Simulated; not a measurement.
Method: DFT PBE+D3(BJ), scalar-relativistic, plane waves, PAW. Several structures of HClF2 were relaxed, and the powder pattern of one of them was computed from 10° to 70° in 2θ (λ = 1.5406 Å; lines under 1 % are left out).

Cu Kα1 powder pattern (kinematic, no thermal factors).
```tsv
2θ (°)	relative intensity
12.69	16
25.53	9
27.92	100
35.87	33
38.72	28
41.87	22
43.93	2
49.69	2
50.80	12
51.08	26
56.29	16
57.70	1
58.34	14
58.85	9
65.65	9
67.87	8
```

Problem. Which structure gives it?
1.

```cif
data_structure
_symmetry_space_group_name_H-M 'Pmmm'
_symmetry_Int_Tables_number 47
_cell_length_a 2.1557
_cell_length_b 3.5920
_cell_length_c 6.9714
_cell_angle_alpha 90.000
_cell_angle_beta 90.000
_cell_angle_gamma 90.000
_cell_volume 53.98
loop_
_atom_site_label
_atom_site_type_symbol
_atom_site_symmetry_multiplicity
_atom_site_Wyckoff_symbol
_atom_site_fract_x
_atom_site_fract_y
_atom_site_fract_z
_atom_site_occupancy
H1 H 1 a 0.00000 0.00000 0.00000 1
Cl1 Cl 1 h 0.50000 0.50000 0.50000 1
F1 F 2 s 0.50000 0.00000 0.84311 1
```

2.

```cif
data_structure
_symmetry_space_group_name_H-M 'P6/mmm'
_symmetry_Int_Tables_number 191
_cell_length_a 3.7898
_cell_length_b 3.7898
_cell_length_c 6.0538
_cell_angle_alpha 90.000
_cell_angle_beta 90.000
_cell_angle_gamma 120.000
_cell_volume 75.30
loop_
_atom_site_label
_atom_site_type_symbol
_atom_site_symmetry_multiplicity
_atom_site_Wyckoff_symbol
_atom_site_fract_x
_atom_site_fract_y
_atom_site_fract_z
_atom_site_occupancy
H1 H 1 b 0.00000 0.00000 0.50000 1
Cl1 Cl 1 a 0.00000 0.00000 0.00000 1
F1 F 2 e 0.00000 0.00000 0.31281 1
```

3.

```cif
data_structure
_symmetry_space_group_name_H-M 'P-6m2'
_symmetry_Int_Tables_number 187
_cell_length_a 2.9851
_cell_length_b 2.9851
_cell_length_c 5.9921
_cell_angle_alpha 90.000
_cell_angle_beta 90.000
_cell_angle_gamma 120.000
_cell_volume 46.24
loop_
_atom_site_label
_atom_site_type_symbol
_atom_site_symmetry_multiplicity
_atom_site_Wyckoff_symbol
_atom_site_fract_x
_atom_site_fract_y
_atom_site_fract_z
_atom_site_occupancy
H1 H 1 b 0.00000 0.00000 0.50000 1
Cl1 Cl 1 e 0.66667 0.33333 0.00000 1
F1 F 2 i 0.66667 0.33333 0.31478 1
```

Solution. 1. Its strongest line, at 2θ = 27.92°, has d = λ/(2 sin θ) = 3.193 Å and is the (0 1 1) reflection of the conventional Pmmm cell with a = 2.156 Å, b = 3.592 Å, c = 6.971 Å. The others have their strongest lines at 27.1° (2); 34.7° (3).

The cells needn't be stable.
